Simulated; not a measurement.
**Polymorphs of HfMoSe4**

These are results of DFT PBE, scalar-relativistic, plane waves, PAW, not measurements. Settings: cutoff 420 eV, Γ-centred meshes spaced at most about 0.3 Å⁻¹, and about 0.25 Å⁻¹ or finer for metals (2π included), Gaussian smearing. Spin is collinear in cells that carry moments; the others ran without spin or lost their moments.

The zero of energy is the elements' standard structures at the same level; no fitted shifts are applied.

All energies are static (0 K, no zero-point motion). The comparison covers the computed candidates alone. Spin–orbit coupling, which can matter for Hf, is left out. The reference form of Se is held partly by dispersion forces, which this level lacks. Another magnetic order may lie lower.

Invented guesses were relaxed alike, and ends that match in structure, energy and magnetic state were merged. ΔE counts from the first row. Coordination counts Se atoms around Hf and Mo (those within 1.25 times the shortest such distance or 1.15 times the sum of covalent radii, 1.27 where that leaves under three; the shortest distance is added where it exceeds 1.18 times the sum of covalent radii). The ends were matched against large subsets of the Crystallography Open Database and the Materials Project, so a missing match doesn't prove that a structure is unreported.

| # | reached from | type and space group | atoms | Å³/atom | coordination | ΔE (meV/atom) | gap on mesh (eV) | moments | in databases |
| --- | --- | --- | --- | --- | --- | --- | --- | --- | --- |
| 1 | GdYH4 type (P4/mmm) | P4/mmm (No. 123) | 6 | 22.2 | Hf 8, Mo 8 | 0 | 0.00 | parallel, 1.6 μB | no match |
| 2 | random cell | F-43m (No. 216) | 6 | 38.6 | Hf 12 from 4.0 Å, Mo 4 | 1223 | 0.00 | none | no match |
| 3 | YHoCo4 type (F-43m) | F-43m (No. 216) | 6 | 19.8 | Hf 12, Mo 12 from 3.2 Å | 1397 | 0.00 | parallel, 1.4 μB, with smaller opposite ones on Hf | no match |

The lowest: Space group P4/mmm (No. 123), tetragonal, a = 4.552 Å, c = 6.433 Å. Around Hf lie 8 Se at 2.81 Å; Mo has 8 Se at 2.76 Å; Se has 2 Mo at 2.76 Å, 2 Hf at 2.81 Å and 6 Se at 3.12–3.31 Å. Its energy over the elements is −0.46 eV/atom. A negative formation energy is needed for stability but isn't enough: competing phases decide. An observed structure of this formula, if there is one, may be missing.

```
CELL_PARAMETERS angstrom
4.55208 0.00000 0.00000
0.00000 4.55208 0.00000
0.00000 0.00000 6.43259
ATOMIC_POSITIONS crystal
Hf 0.00000 0.00000 0.00000
Mo 0.50000 0.50000 0.50000
Se 0.50000 0.00000 0.74262
Se 0.00000 0.50000 0.25738
Se 0.50000 0.00000 0.25738
Se 0.00000 0.50000 0.74262
```

The second: Space group F-43m (No. 216), cubic, a = 9.746 Å. Hf has 12 Se at 4.01 Å; around Mo lie 4 Se at 2.31 Å; Se has 1 Mo at 2.31 Å, 3 Se at 3.12 Å, 3 Se at 3.77 Å and 3 Hf at 4.01 Å. Counting Se atoms around Hf and Mo, the first has Hf 8, Mo 8 and the second has Hf 12 from 4.0 Å, Mo 4. Cells relaxed within their symmetry can be saddle points. Some candidate types were left out of the draw beforehand, so a known form may be missing.
